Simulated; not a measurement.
An input and the part of its output that reports the observables at the nuclei.

The cell is a COD entry, relaxed with PBE at fixed cell and then changed (z stretched by 1 %, ions relaxed).

```yaml
crystal:
  lattice:
    - [4.15, 0.0, 0.0]
    - [-2.075, 3.5940054257, 0.0]
    - [0.0, 0.0, 6.80437]
  atoms:
    - { symbol: Cd, position: [0.3333333333, 0.6666666667, -0.0010297073] }
    - { symbol: Cd, position: [0.6666666667, 0.3333333333, 0.4989702927] }
    - { symbol: S, position: [0.3333333333, 0.6666666667, 0.3760297073] }
    - { symbol: S, position: [0.6666666667, 0.3333333333, 0.8760297073] }
kpoints:
  mp_grid: { grid: [12, 12, 7] }
scf:
  occupations: { method: fermi_dirac, width: 0.02 }
hamiltonian:
  xc: pbe
  pseudopotentials: { kind: paw }
output:
  forces: true
  stress: true
  populations: true
  efg: { quadrupole_moments_barn: { S: -0.0694 }, contact_densities: true }
  write_density: true
  write_potential: true
  elf: true
  volumetric_format: npy
relax:
  f_tol: 0.02
  max_steps: 60
```

```sh
dft run input.yaml --threads 1 --pin off --max-ram 3072MiB --backend cpu --events-out ev --progress --plain --runs-dir out
```

The run relaxes the ions first, and the block belongs to the relaxed positions.

Of the output, the block on the nuclei alone is shown; the set-up, the SCF iterations, energies, forces and stress are cut.

```
--- PAW observables at the nuclei: V_zz in 10²¹ V/m², potentials from the cell's mean, atoms counted from 1 ---
  atom   1  Cd V_zz =    +0.229090   η = 0.0000   by run symmetry: allowed
            electrostatic potential = -7703.859758 V   contact ρ = 1035900.902239 e/Å³
  atom   2  Cd V_zz =    +0.229090   η = 0.0000   by run symmetry: allowed
            electrostatic potential = -7703.859758 V   contact ρ = 1035900.902239 e/Å³
  atom   3  S  V_zz =    +0.256375   η = 0.0000   by run symmetry: allowed   C_q = -0.4302 MHz
            electrostatic potential = -1633.337859 V   contact ρ = 19766.625734 e/Å³
  atom   4  S  V_zz =    +0.256375   η = 0.0000   by run symmetry: allowed   C_q = -0.4302 MHz
            electrostatic potential = -1633.337859 V   contact ρ = 19766.625734 e/Å³
```

The relaxation (3 steps) took 29 s of wall time (26 s of CPU time) and 0.58 GiB at its peak, on 1 thread of AMD EPYC 9R14 (Zen 4) (x86_64; 16 cores open to the job, memory cap 3.0 GiB, no GPU), a shared host with a load of 0.2 a core.

Without spin–orbit coupling (the program notes it for Cd) the gradients can shift by some per cent, and by up to a factor of two, as the program warns.
